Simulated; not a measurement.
Theory: DFT PBE, scalar-relativistic, plane waves, PAW. Settings: cutoff 420 eV, Γ-centred meshes spaced at most about 0.3 Å⁻¹, and about 0.25 Å⁻¹ or finer for metals (2π included), Gaussian smearing. No spin polarisation.

These are static total energies at zero pressure.

Two relaxed structures of InReSb₂Te:

A.

```xyz
5
Lattice="-2.6662 2.6662 4.6129 2.6662 -2.6662 4.6129 2.6662 2.6662 -4.6129" Properties=species:S:1:pos:R:3 pbc="T T T"
In    0.0000    0.0000    5.7610
Re    0.0000    0.0000    2.9113
Sb    2.6662    0.0000    3.2786
Sb    0.0000    2.6662    3.2786
Te    0.0000    0.0000    0.2814
```

B.

```xyz
5
Lattice="3.8617 -2.2844 0.0000 3.8617 2.2844 0.0000 -0.0846 0.0000 7.9911" Properties=species:S:1:pos:R:3 pbc="T T T"
In    0.2643    0.0000    0.2225
Re    2.8022    0.0000    1.8545
Sb    2.8278    0.0000    4.4570
Sb    5.4068    0.0000    2.1459
Te    5.4699    0.0000    6.1092
```

**Question.** Which is lower in energy, and by how much?

**Answer.** A is lower, by 50 meV/atom. A has space group I4mm (No. 107), 26.2 Å³/atom and no gap on its mesh; B has space group Cm (No. 8), 28.2 Å³/atom and no gap. Counting Sb or Te atoms around In and Re (for each partner element, those within 1.25 times its shortest distance or 1.15 times the sum of covalent radii, where it is the nearest in units of that sum or under 1.3; the shortest distance is added where it is long for a bond), A has In 8 from 3.4 Å, Re 5 and B has In 6, Re 4. The denser one is the lower, and pressure would at first widen the difference. Even the lower one lies +0.35 eV/atom against the reference forms of the elements (uncorrected), so neither is stable at this level. In A, In is surrounded by 1 Re at 2.85 Å, 4 Sb at 3.41 Å and 4 Sb at 3.64 Å; around Re lie 1 Te at 2.63 Å, 4 Sb at 2.69 Å and 1 In at 2.85 Å; Sb is surrounded by 2 Re at 2.69 Å and 2 Te at 3.12 Å; around Te lie 1 Re at 2.63 Å and 4 Sb at 3.12 Å. In B, In is surrounded by 3 Re at 3.02–3.10 Å, 1 Te at 3.22 Å, 3 Sb at 3.22–3.25 Å and 2 Te at 3.42 Å; Re is surrounded by 4 Sb at 2.60–2.62 Å and 3 In at 3.02–3.10 Å; around Sb on its first site lie 1 Re at 2.60 Å and 3 Te at 3.07–3.12 Å; Te has 3 Sb at 3.07–3.12 Å, 1 In at 3.22 Å and 2 In at 3.42 Å; 1 more site not described. Both come from invented guesses. The lowest form computed isn't among them: it has space group P3m1 (No. 156), 28.1 Å³/atom and lies 143 meV/atom below the best shown.

These runs have no spin–orbit coupling, which can matter for Re, Sb and Te. Cells relaxed within their symmetry can be saddle points. Some candidate types were left out of the draw beforehand, so a known form may be missing.
